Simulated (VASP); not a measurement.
# Mesh, vacuum, cutoff and functional for a single sheet of PtSe2

How far does the level below the vacuum of a single sheet of PtSe2 depend on the numerical settings, and how far on the functional?

Calculated with VASP 6.6.1; PBE; plane waves and PAW (Se, Pt), in the first sound run; inputs show where later runs differ.

Most raw output is cut from this account.

## (1) The starting structure

The cell holds 3 atoms: 2 Se and 1 Pt. Cell: a = 3.724 Å, b = 3.724 Å, c = 17.531 Å, α = 90.0°, β = 90.0°, γ = 120.0°. It derives from PtSe2 (Sudovikovite). 1 sheet cut from a layered arrangement of the crystal. Vacuum lies along c.

Structure file:

```cif
data_structure
_symmetry_space_group_name_H-M 'P 1'
_symmetry_Int_Tables_number 1
_cell_length_a 3.7240
_cell_length_b 3.7240
_cell_length_c 17.5310
_cell_angle_alpha 90.000
_cell_angle_beta 90.000
_cell_angle_gamma 120.000
_cell_volume 210.55
loop_
_atom_site_label
_atom_site_type_symbol
_atom_site_fract_x
_atom_site_fract_y
_atom_site_fract_z
_atom_site_occupancy
Se1 Se 0.33333 0.66667 0.57219 1
Se2 Se 0.66667 0.33333 0.42781 1
Pt3 Pt 0.00000 0.00000 0.50000 1
```

## (2) The base run

The base run sets the number that all others are held against.

Input file INCAR:

```
SYSTEM = PtSe2
PREC = Normal
ENCUT = 350
EDIFF = 1E-06
NELM = 120
ISMEAR = 0
SIGMA = 0.05
LREAL = .FALSE.
ALGO = Normal
GGA = PE
NBANDS = 17
LASPH = .TRUE.
LORBIT = 11
LWAVE = .FALSE.
LCHARG = .FALSE.
KPAR = 4
IDIPOL = 3
LDIPOL = .TRUE.
DIPOL = 0.5 0.5 0.5
LVHAR = .TRUE.
LVACPOTAV = .TRUE.
NEDOS = 1500
```

Input file POSCAR:

```
PtSe2
1.0
    3.7240000000      0.0000000000      0.0000000000
   -1.8620000000      3.2250786040      0.0000000000
    0.0000000000      0.0000000000     17.5310000000
Se Pt
2 1
Direct
    0.3333333330      0.6666666670      0.5721864130
    0.6666666670      0.3333333330      0.4278135870
    0.0000000000      0.0000000000      0.5000000000
```

Input file KPOINTS:

```
Automatic mesh
0
Gamma
9 9 1
0 0 0
```

PAW data sets: Se and Pt (PBE family, release 64).

Command:

```
mpirun -np 4 vasp_std
```

Run time: 7.2 s. Hardware: 4 MPI ranks of Intel Xeon Platinum 8488C (Sapphire Rapids), shared host; peak memory 0.67 GiB; 23 s of CPU time.

The gap is read on the k-mesh alone, so it is an upper bound where the band edges lie off the mesh.

Numbers from this step:

| Quantity | Value |
| --- | --- |
| electronic cycles | 23 |
| electrons | 22 |
| free energy (TOTEN) | -14.26 eV |
| Fermi energy | -2.320 eV |
| labelled metallic, from the levels on this mesh | no |
| dipole moment | 0, 0, 0 e·Å |
| vacuum levels | 3.222, 3.222 eV |
| ionisation potentials of the upper and lower face | 5.757, 5.757 eV |
| electron affinities of the upper and lower face | 4.297, 4.297 eV |
| highest filled level below the vacuum | 5.757 eV |
| gap on the k-mesh | 1.460 eV |
| least direct gap on the k-mesh | 1.481 eV |

Zero at the Fermi level. Planar average of the electrostatic potential against height:

height (Å), planar average of the electrostatic potential (eV) and a bar from the least value:
```
      0.0        5.5 ##############################
      0.5        5.5 ##############################
      1.0        5.5 ##############################
      1.5        5.5 ##############################
      2.0        5.5 ##############################
      2.5        5.5 ##############################
      3.0        5.5 ##############################
      3.5        5.5 ##############################
      4.0        5.5 ##############################
      4.5        5.5 ##############################
      5.0        5.5 ##############################
      5.5        5.4 ##############################
      6.0        5.0 #############################
      6.5        3.3 ##########################
      7.0       -3.8 #############
      7.5       -7.4 ######
      8.0       -9.2 ###
      8.5      -10.6 
      9.0      -10.8 
      9.5       -9.2 ###
     10.0       -7.5 ######
     10.5       -4.2 ############
     11.0        3.1 #########################
     11.5        4.9 #############################
     12.0        5.4 ##############################
     12.5        5.5 ##############################
     13.0        5.5 ##############################
     13.5        5.5 ##############################
     14.0        5.5 ##############################
     14.5        5.5 ##############################
     15.0        5.5 ##############################
     15.5        5.5 ##############################
     16.0        5.5 ##############################
     16.5        5.5 ##############################
     17.0        5.5 ##############################
```

Density of states in the PAW spheres, an atom over height of the layer and energy from the Fermi level.

Ten even steps from '0' (0.00 states/eV) to '9' (2.86 states/eV), each cell a mean:
```
000
000
333
131
131
141
020
191
070
030
171
181
020
141
292
171
020
010
000
000
000
000
```
Columns: height of the layer (Å) from 7.5 to 10; rows upwards: energy from the Fermi level (eV) from -7.9 to 0.5.

Force by atom:

| atom | x (eV/Å) | y (eV/Å) | z (eV/Å) | size |
| --- | --- | --- | --- | --- |
| Se1 | 0.000 | 0.000 | 0.670 | 0.670 |
| Se2 | 0.000 | 0.000 | -0.670 | 0.670 |
| Pt3 | 0.000 | 0.000 | 0.000 | 0.000 |

The highest filled level lies 5.76 eV below the vacuum at the upper face.

Only the dipole across the slab is computed (IDIPOL = 3); zeros along the plane are no results.

The map of layer states is cut here 0.5 eV above the Fermi level, so it leaves out the states above that.

## (3) Another mesh, mesh points along a 3, k-mesh 3×3×1

The mesh decides how well the Fermi level or the band edge is found.

Changes to INCAR since step 2:

```diff
@@ -15,3 +15,3 @@
 LCHARG = .FALSE.
-KPAR = 4
+NCORE = 4
 IDIPOL = 3
@@ -21,2 +21 @@
 LVACPOTAV = .TRUE.
-NEDOS = 1500
```

POSCAR is that of step 2.

Input file KPOINTS:

```
Automatic mesh
0
Gamma
3 3 1
0 0 0
```

Command:

```
mpirun -np 4 vasp_std
```

Elapsed: 4.2 s, on 4 MPI ranks; peak memory 0.43 GiB.

A gap read on the k-mesh alone can miss the band edges.

Numbers from this step:

| Property | Result |
| --- | --- |
| electronic cycles | 24 |
| free energy (TOTEN) | -14.36 eV |
| Fermi energy | -2.184 eV |
| vacuum levels | 3.175, 3.175 eV |
| ionisation potentials of the upper and lower face | 5.620, 5.620 eV |
| electron affinities of the upper and lower face | 3.750, 3.750 eV |
| highest filled level below the vacuum | 5.620 eV |
| gap on the k-mesh | 1.870 eV |
| least direct gap on the k-mesh | 2.346 eV |

Force by atom:

| atom | x (eV/Å) | y (eV/Å) | z (eV/Å) | size |
| --- | --- | --- | --- | --- |
| Se1 | 0.000 | 0.000 | 0.581 | 0.581 |
| Se2 | 0.000 | 0.000 | -0.581 | 0.581 |
| Pt3 | 0.000 | 0.000 | 0.000 | 0.000 |

Against the base run its depth below the vacuum changes by -0.14 eV and the energy by -34.8 meV an atom.

## (4) Another mesh, mesh points along a 6, k-mesh 6×6×1

Changes to INCAR since step 3:

```diff
@@ -15,3 +15,3 @@
 LCHARG = .FALSE.
-NCORE = 4
+KPAR = 4
 IDIPOL = 3
```

POSCAR is that of step 3.

Input file KPOINTS:

```
Automatic mesh
0
Gamma
6 6 1
0 0 0
```

Command:

```
mpirun -np 4 vasp_std
```

Run time: 5.8 s. Hardware: 4 MPI ranks; peak memory 0.62 GiB.

Against the base run its depth below the vacuum changes by -0.05 eV and the energy by -0.2 meV an atom.

## (5) Another mesh, mesh points along a 12, k-mesh 12×12×1

INCAR is that of step 4.

POSCAR is that of step 4.

Input file KPOINTS:

```
Automatic mesh
0
Gamma
12 12 1
0 0 0
```

Command:

```
mpirun -np 4 vasp_std
```

Wall time 8.6 s (4 MPI ranks); peak memory 0.71 GiB; 30 s of CPU time.

Against the base run its depth below the vacuum changes by -0.06 eV and the energy by -0.2 meV an atom.

## (6) Side by side

Times are for 4 MPI ranks of Intel Xeon Platinum 8488C (Sapphire Rapids), shared host. The series side by side:

| no. | mesh points along a | highest filled level below the vacuum (eV) | energy at zero smearing (eV) | time | memory (GiB) |
| --- | --- | --- | --- | --- | --- |
| 1 | 3 | 5.620 | -14.36 | 4.2 s | 0.43 |
| 2 | 6 | 5.704 | -14.26 | 5.8 s | 0.62 |
| 3 | 12 | 5.698 | -14.26 | 8.6 s | 0.71 |

## (7) Another vacuum, vacuum width 5

Too little vacuum lets the faces of neighbouring images overlap, and too much only costs plane waves.

INCAR is that of step 5.

Input file POSCAR:

```
PtSe2
1.0
    3.7240000000      0.0000000000      0.0000000000
   -1.8620000000      3.2250786040      0.0000000000
    0.0000000000      0.0000000000      7.5310000126
Se Pt
2 1
Direct
    0.3333333330      0.6666666670      0.6680387736
    0.6666666670      0.3333333330      0.3319612264
    0.0000000000      0.0000000000      0.5000000000
```

Input file KPOINTS:

```
Automatic mesh
0
Gamma
9 9 1
0 0 0
```

Command:

```
mpirun -np 4 vasp_std
```

It took 3.2 s on 4 MPI ranks; peak memory 0.53 GiB; 7.9 s of CPU time.

This step gave:

```
electronic cycles              : 13
free energy (TOTEN)            : -14.25 eV
Fermi energy                   : 2.172 eV
gap on the k-mesh              : 1.370 eV
least direct gap on the k-mesh : 1.442 eV
```

Force by atom:

| atom | x (eV/Å) | y (eV/Å) | z (eV/Å) | size |
| --- | --- | --- | --- | --- |
| Se1 | 0.000 | 0.000 | 0.685 | 0.685 |
| Se2 | 0.000 | 0.000 | -0.685 | 0.685 |
| Pt3 | 0.000 | 0.000 | 0.000 | 0.000 |

The program found no flat vacuum in this gap and printed no vacuum level, so no level below the vacuum can be given.

## (8) Another vacuum, vacuum width 8

INCAR is that of step 7.

Input file POSCAR:

```
PtSe2
1.0
    3.7240000000      0.0000000000      0.0000000000
   -1.8620000000      3.2250786040      0.0000000000
    0.0000000000      0.0000000000     10.5310000126
Se Pt
2 1
Direct
    0.3333333330      0.6666666670      0.6201690252
    0.6666666670      0.3333333330      0.3798309748
    0.0000000000      0.0000000000      0.5000000000
```

KPOINTS is that of step 7.

Command:

```
mpirun -np 4 vasp_std
```

The job ended after 4 s (4 MPI ranks; peak memory 0.55 GiB).

Against the base run its depth below the vacuum changes by -0.04 eV and the energy by +0.7 meV an atom.

## (9) Another vacuum, vacuum width 24

INCAR is that of step 8.

Input file POSCAR:

```
PtSe2
1.0
    3.7240000000      0.0000000000      0.0000000000
   -1.8620000000      3.2250786040      0.0000000000
    0.0000000000      0.0000000000     26.5310000126
Se Pt
2 1
Direct
    0.3333333330      0.6666666670      0.5476989185
    0.6666666670      0.3333333330      0.4523010815
    0.0000000000      0.0000000000      0.5000000000
```

KPOINTS is that of step 8.

Command:

```
mpirun -np 4 vasp_std
```

Elapsed: 11 s, on 4 MPI ranks; peak memory 0.83 GiB.

Against the base run its depth below the vacuum changes by +0.00 eV and the energy by -0.2 meV an atom.

## (10) The series together

Times are for 4 MPI ranks of Intel Xeon Platinum 8488C (Sapphire Rapids), shared host. The series side by side:

| no. | vacuum width | electronic cycles | free energy (TOTEN) (eV) | gap on the k-mesh (eV) | least direct gap on the k-mesh (eV) | time | memory (GiB) |
| --- | --- | --- | --- | --- | --- | --- | --- |
| 1 | 5 | 13 | -14.25 | 1.370 | 1.442 | 3.2 s | 0.53 |
| 2 | 8 | 15 | -14.25 | 1.457 | 1.480 | 4 s | 0.55 |
| 3 | 24 | 26 | -14.26 | 1.460 | 1.481 | 11 s | 0.83 |

## (11) A lower cutoff, ENCUT 210

A lower cutoff is cheaper, and the test is whether a potential difference survives it better than the total energy.

Changes to INCAR since step 9:

```diff
@@ -2,3 +2,3 @@
 PREC = Normal
-ENCUT = 350
+ENCUT = 210
 EDIFF = 1E-06
```

Input file POSCAR:

```
PtSe2
1.0
    3.7240000000      0.0000000000      0.0000000000
   -1.8620000000      3.2250786040      0.0000000000
    0.0000000000      0.0000000000     17.5310000000
Se Pt
2 1
Direct
    0.3333333330      0.6666666670      0.5721864130
    0.6666666670      0.3333333330      0.4278135870
    0.0000000000      0.0000000000      0.5000000000
```

KPOINTS is that of step 9.

Command:

```
mpirun -np 4 vasp_std
```

Elapsed: 4.2 s, on 4 MPI ranks; peak memory 0.5 GiB.

This step gave:

```
electronic cycles                                 : 19
free energy (TOTEN)                               : -14.22 eV
Fermi energy                                      : -2.260 eV
ionisation potentials of the upper and lower face : 5.759, 5.760 eV
electron affinities of the upper and lower face   : 4.306, 4.307 eV
highest filled level below the vacuum             : 5.759 eV
gap on the k-mesh                                 : 1.453 eV
least direct gap on the k-mesh                    : 1.473 eV
```

Against the base run its depth below the vacuum changes by +0.00 eV and the energy by +11.3 meV an atom. The program printed no vacuum level, so the number is read from the planar average a third of the way across the gap.

## (12) A lower cutoff, ENCUT 280

Changes to INCAR since step 11:

```diff
@@ -2,3 +2,3 @@
 PREC = Normal
-ENCUT = 210
+ENCUT = 280
 EDIFF = 1E-06
```

POSCAR is that of step 11.

KPOINTS is that of step 11.

Command:

```
mpirun -np 4 vasp_std
```

Run time: 4.8 s. Hardware: 4 MPI ranks; peak memory 0.58 GiB; 14 s of CPU time.

Numbers from this step:

| Quantity | Value |
| --- | --- |
| free energy (TOTEN) | -14.27 eV |
| Fermi energy | -2.242 eV |
| vacuum levels | 3.213, 3.213 eV |
| ionisation potentials of the upper and lower face | 5.749, 5.749 eV |
| electron affinities of the upper and lower face | 4.287, 4.287 eV |
| highest filled level below the vacuum | 5.749 eV |
| gap on the k-mesh | 1.462 eV |
| least direct gap on the k-mesh | 1.483 eV |

Against the base run its depth below the vacuum changes by -0.01 eV and the energy by -3.5 meV an atom.

## (13) Another smearing width, SIGMA 0.02

The width trades sharpness at the Fermi level against the mesh needed.

Changes to INCAR since step 12:

```diff
@@ -2,3 +2,3 @@
 PREC = Normal
-ENCUT = 280
+ENCUT = 350
 EDIFF = 1E-06
@@ -6,3 +6,3 @@
 ISMEAR = 0
-SIGMA = 0.05
+SIGMA = 0.02
 LREAL = .FALSE.
```

POSCAR is that of step 12.

KPOINTS is that of step 12.

Command:

```
mpirun -np 4 vasp_std
```

Run time: 7 s. Hardware: 4 MPI ranks; peak memory 0.66 GiB.

This step gave:

- electronic cycles: 23
- free energy (TOTEN): -14.26 eV
- Fermi energy: -2.404 eV
- vacuum levels: 3.222, 3.222 eV
- ionisation potentials of the upper and lower face: 5.757, 5.757 eV
- electron affinities of the upper and lower face: 4.297, 4.297 eV
- highest filled level below the vacuum: 5.757 eV
- gap on the k-mesh: 1.460 eV
- least direct gap on the k-mesh: 1.481 eV

Against the base run its depth below the vacuum changes by +0.00 eV and the energy by +0.0 meV an atom.

## (14) Another smearing width, SIGMA 0.4

Changes to INCAR since step 13:

```diff
@@ -6,3 +6,3 @@
 ISMEAR = 0
-SIGMA = 0.02
+SIGMA = 0.4
 LREAL = .FALSE.
```

POSCAR is that of step 13.

KPOINTS is that of step 13.

Command:

```
mpirun -np 4 vasp_std
```

Elapsed: 7 s, on 4 MPI ranks; peak memory 0.67 GiB; 23 s of CPU time.

This step gave:

```yaml
energy_at_zero_smearing: -14.25 eV
fermi_energy: -1.736 eV
```

Against the base run its depth below the vacuum changes by +0.00 eV and the energy by +0.4 meV an atom.

## (15) Another level, functional LDA, disp none

This step: LDA; plane waves and PAW (Se, Pt) (VASP 6.6.1).

Beside the numerical settings stands the choice of exchange and correlation.

Changes to INCAR since step 14:

```diff
@@ -6,6 +6,6 @@
 ISMEAR = 0
-SIGMA = 0.4
+SIGMA = 0.05
 LREAL = .FALSE.
 ALGO = Normal
-GGA = PE
+GGA = CA
 NBANDS = 17
```

POSCAR is that of step 14.

KPOINTS is that of step 14.

Command:

```
mpirun -np 4 vasp_std
```

It took 5.2 s on 4 MPI ranks; peak memory 0.61 GiB; 15 s of CPU time.

The PAW data sets were made with PBE, though LDA sets exist; this is a small mismatch.

This step gave:

```
electronic cycles                                 : 22
free energy (TOTEN)                               : -16.85 eV
Fermi energy                                      : -2.542 eV
vacuum levels                                     : 3.219, 3.219 eV
ionisation potentials of the upper and lower face : 6.006, 6.006 eV
electron affinities of the upper and lower face   : 4.609, 4.609 eV
highest filled level below the vacuum             : 6.006 eV
gap on the k-mesh                                 : 1.397 eV
least direct gap on the k-mesh                    : 1.412 eV
```

Against the base run its depth below the vacuum changes by +0.25 eV.

## (16) Another level, functional PBEsol, disp none

This step: PBEsol; plane waves and PAW (Se, Pt) (VASP 6.6.1).

Changes to INCAR since step 15:

```diff
@@ -9,3 +9,3 @@
 ALGO = Normal
-GGA = CA
+GGA = PS
 NBANDS = 17
```

POSCAR is that of step 15.

KPOINTS is that of step 15.

Command:

```
mpirun -np 4 vasp_std
```

The job ended after 6.4 s (4 MPI ranks; peak memory 0.66 GiB).

The PAW data sets were made with PBE, which is usual practice but a small mismatch for other functionals.

Against the base run its depth below the vacuum changes by +0.03 eV.

## (17) Another level, functional RPBE, disp none

This step: RPBE; plane waves and PAW (Se, Pt) (VASP 6.6.1).

Changes to INCAR since step 16:

```diff
@@ -9,3 +9,3 @@
 ALGO = Normal
-GGA = PS
+GGA = RP
 NBANDS = 17
```

POSCAR is that of step 16.

KPOINTS is that of step 16.

Command:

```
mpirun -np 4 vasp_std
```

Wall time 6 s (4 MPI ranks); peak memory 0.67 GiB; 19 s of CPU time.

Against the base run its depth below the vacuum changes by -0.09 eV.

(Part 1 of 2 ends here.)

[Lines on the potential files, build, host, timing and source positions are cut from VASP's logs without a mark.]

[Logs are printed without paths, hosts, clocks, repeated set-up lines and the standing remarks that a program may print on its own settings, such as how far it seeks lower states.]

[Hosts, paths, dates, database ids (printed as entryN), source tags and the programs' standing remarks are cut or masked in the printed files.]

[In band tables of VASP the shares of atoms and orbitals are scaled to a sum of 1 inside the atoms' spheres.]

[Runs that stopped without an error message from VASP are left out.]
